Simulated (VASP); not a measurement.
**WSeS: work function with PBEsol**

The system is WSeS, a sheet with vacuum.

```
CELL_PARAMETERS angstrom
3.23752 0.00000 0.00000
-1.61876 2.80377 0.00000
0.00000 0.00000 19.20000
ATOMIC_POSITIONS crystal
S 0.66667 0.33333 0.41615
W 0.33333 0.66667 0.49582
Se 0.66667 0.33333 0.58439
```

The cell was built by a generator and needn't be a form met in nature.

* Program: VASP 6.6.1
* Task: work function
* Functional: PBEsol
* Potentials or basis: VASP PAW PBE potentials, release 64 (S, W_sv, Se)
* Cutoff: 520 eV
* k mesh: 12 × 12 × 1
* Occupations: gaussian, width 0.03 eV
* Spin: non-collinear spin, zero start, spin-orbit coupling
* Starting moments: [[0.0, 0.0, 0.0], [0.0, 0.0, 0.0], [0.0, 0.0, 0.0]] μB
* Dipole correction: yes
* Further INCAR settings: ALGO = Fast; EDIFF = 1e-06

* Largest force: 0.096 eV/Å
* Net moment: 0.00 μB per cell
* Valence electrons inside the program's atomic spheres: S 3.69; W 12.02; Se 3.90
* Work function of the upper face: 4.78 eV
* Work function of the lower face: 5.46 eV

Forces on the atoms (eV/Å):
```
S    0.000  0.000  0.096
W    0.000  0.000 -0.075
Se   0.000  0.000 -0.021
```

Moments on the atoms (μB; x, y, z):
```
S   0.00 0.00 0.00
W   0.00 0.00 0.00
Se  0.00 0.00 0.00
```

Wall time 4.1 min on 4 MPI ranks on Intel(R) Xeon(R) Platinum 8488C (Sapphire Rapids), on a shared host, peak memory 0.87 GiB a rank.

Caveat: the PAW data sets were made with another functional, which shifts forces and pressure a little.
